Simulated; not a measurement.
An input:

```yaml
crystal:
  lattice:
    - [4.5482434146, 0.0, 0.0]
    - [-2.2741217073, 3.9388943396, 0.0]
    - [0.0, 0.0, 2.6040602031]
  atoms:
    - { symbol: Si, position: [1.0, 0.0, 0.0] }
    - { symbol: Si, position: [0.3333333333, 0.6666666667, 0.5] }
    - { symbol: Si, position: [0.6666666667, 0.3333333333, 0.5] }
hamiltonian:
  xc: revpbe
  pseudopotentials:
    kind: paw
    paw:
      Si: "pseudopotentials/Si.paw"
basis:
  ecutwfc: 420
  fft_grid_basis: typed
kpoints:
  mp_grid: { grid: [9, 9, 14], shift: [0, 0, 0] }
magnetization:
  spin_polarized: false
scf:
  occupations: { method: fermi_dirac, width: 0.1 }
  lower_state_search: "off"
output:
  stress: true
```

Output

```
Engine: dft, x86_64-unknown-linux-gnu
Pseudopotentials: kind: paw
Pseudopotential: Si, paw, valence charge 4, recommended cutoff 420 eV (normal) 
Functional definition: revPBE
  parameter kappa = 1.245
  parameter beta = 0.06672455060314922
  exchange = pbe_x(kappa = kappa, mu = beta*pi^2/3)
  correlation = pbe_c(beta = beta)
Crystal: 3 atoms, lattice volume = 46.652 Å³
Basis set: ecut = 420 eV, 915 PW (Γ)
Bands: 10, of which v1, the nominal top of the filled ones, is band 6 counted from 1 (5 counted from 0)
Symmetry: 24 space group operations
Space group: P6/mmm (ITA 191), of the structure as read, at distance tolerance 3.6e-5 Å
k-points: 96 of 1134
Non-local potential: Si, projectors of the file, l = 0: 2, l = 1: 2, l = 2: 2
PAW form: soft (Blöchl's): semilocal exchange-correlation on the pseudo side does not see the compensation charge
PAW frozen core: Si, regenerated for the run's functional, and the local potential with it (the file was generated under x = pbe(κ = 0.804, μ = 0.2195149727645171), c = pbe(β = 0.06672455060314922))
PAW one-centre angular grid: Si, 110 points (default); XC on 64 Gauss nodes
Initial density: superposition of atomic densities (neutral atoms: chi_scale 0, normalization atom), corrected by the library's trained network
Initial wavefunctions: pseudopotential atomic-orbital guess
Functional: x = revpbe(κ = 1.245, μ = 0.2195149727645171), c = pbe(β = 0.06672455060314922)
SCF iter   1: F=—  HF=-1912.540975 eV  |F-HF|=—  |Δ(HF+E_count)|=         —  Δρ=2.71e-3  dr2=2.47e-3  ethr=1.77e-3  ⟨swp⟩=5.2  Hψ=6722  notcnv=0
SCF iter   2: F=—  HF=-1912.541242 eV  |F-HF|=—  |Δ(HF+E_count)|=   2.67e-4  Δρ=1.67e-3  dr2=9.98e-4  ethr=2.06e-5  ⟨swp⟩=1.6  Hψ=1842  notcnv=0
SCF iter   3: F=—  HF=-1912.541172 eV  |F-HF|=—  |Δ(HF+E_count)|=   7.05e-5  Δρ=9.11e-5  dr2=1.87e-6  ethr=8.32e-6  ⟨swp⟩=2.1  Hψ=1561  notcnv=0
SCF iter   4: F=—  HF=-1912.541173 eV  |F-HF|=—  |Δ(HF+E_count)|=   1.38e-6  Δρ=1.82e-5  dr2=3.13e-7  ethr=1.56e-8  ⟨swp⟩=2.0  Hψ=1558  notcnv=0
iter 5 did not close the SCF: its close was put off for the readings that it lacked (scf_convergence_deferred on its scf_iter line)
SCF iter   5: F=-1912.541173 eV  HF=-1912.541173 eV  |F-HF|=2.42e-9  |Δ(HF+E_count)|=   6.70e-8  Δρ=3.65e-6  dr2=3.88e-9  ethr=2.61e-9  ⟨swp⟩=2.4  Hψ=1453  notcnv=0
SCF iter   6: F=-1912.541173 eV  HF=-1912.541173 eV  |F-HF|=3.46e-11  |Δ(HF+E_count)|=   2.97e-9  Δρ=7.27e-7  dr2=1.01e-10  ethr=3.23e-11  ⟨swp⟩=1.0  Hψ=2946  notcnv=0
SCF 1 converged in 6 iterations: F = -1912.541173 eV  dr2 = 1.01e-10
SCF converged after 6 iterations
Free energy (F): -1912.541173 eV
Harris-Foulkes:  -1912.541173 eV  (|F-HF|=3.46e-11)
Internal energy: -1912.501509 eV  (E = F + TS)
E sigma→0 (E₀):  -1912.521341 eV
Entropy (-TS):   -0.039664 eV (-13.221 meV/atom)
Fermi energy:    9.736910 eV
--- Per-component energies (eV) ---
  E_band       = 51.905488
  E_kinetic    = 118.980860
  E_local      = 0.283480  (includes V_loc(G=0)·N_el)
  E_nonlocal   = 74.621425
  E_hartree    = 1.924725
  E_xc         = -166.510347
  E_vxc        = -141.010863  (∫ρ·V_xc dr)
  E_paw        = -1542.549482  (= ΣΔE_a)
  E_vpaw       = -4.818872  (= ΣTr[D̂ρ^β])
  E_aug_tail   = 0.000021  (compensation charges beyond the density's cutoff)
  E_ewald      = -399.195295
  E_core_change = -0.056896  (= ΣΔE_core)
  E_smearing   = -0.039664  (= −TS)
  E_closure    = -0.000000  (closes the sum)
  Σ components = -1912.541173   (vs F -1912.541173, Δ=0.00e0)
--- Stress (GPa, compression-positive) ---
       -4.184926       0.000000      -0.000000
        0.000000      -4.184926       0.000000
       -0.000000       0.000000      -1.849437
  P = ⅓ Tr σ = -3.4064 GPa (-34.064 kbar)
```

Time and hardware: the revPBE equation of state behind this (3 atoms in its input) took 1.2 s on 2 threads (processor not recorded). The program was a development build.
